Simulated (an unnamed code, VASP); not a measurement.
## One calculation of MgF2, two programs

```
Mg F
1.0
    -1.54539    2.54069    2.15181
     1.54539   -2.54069    2.15181
     1.54539    2.54069   -2.15181
Mg F
1 2
Direct
  0.35398 0.85398 0.50000
  0.98719 0.22974 0.75745
  0.47230 0.22974 0.24255
```

Alike in both runs: functional PBE; k mesh 10 × 10 × 10; occupations gaussian, width 0.02 eV; no spin polarisation.

The unnamed code relaxed the structure, and its values are those at the end. VASP's run is a single point on that final structure, the one shown.

|  | VASP | unnamed code |
| --- | --- | --- |
| version | VASP 6.6.1 | unnamed code |
| potentials or method | VASP PAW PBE potentials, release 64 (Mg, F) | scalar-relativistic, plane waves, PAW |
| plane-wave cutoff (eV) | 520 | 420 |
| valence electrons in the cell | 16 | 24 |

|  | VASP | unnamed code | unnamed code less VASP |
| --- | --- | --- | --- |
| gap on the k mesh at the Fermi level (eV) | 5.72 | 5.76 | +0.045 |
| least direct gap on the mesh (eV) | 6.32 | 6.37 | +0.043 |
| pressure (GPa) | -0.8 | 0.0 | +0.78 |
| rms of the force components (eV/Å) | 0.008 | 0.000 | -0.0079 |

The functional is the same, so the differences come from potentials, cutoffs and numerics. The two sets of potentials don't hold the same shells in valence.

A k mesh can miss the band edges. A hybrid or GW would open this gap; PBE tends to underestimate it.

Cost of the runs:

- unnamed code: 96 s of wall time on 1 thread of an Arm Neoverse V2, started by `dft run input.yaml --threads 1 --pin off --max-ram 2560MiB --backend cpu --events-out ev --progress --plain --runs-dir out`.

Each run was timed once on a shared host, so it is rough. The unnamed code's time covers its whole relaxation, of 13 steps. The unnamed code was a development build. These times show the scale of the cost.
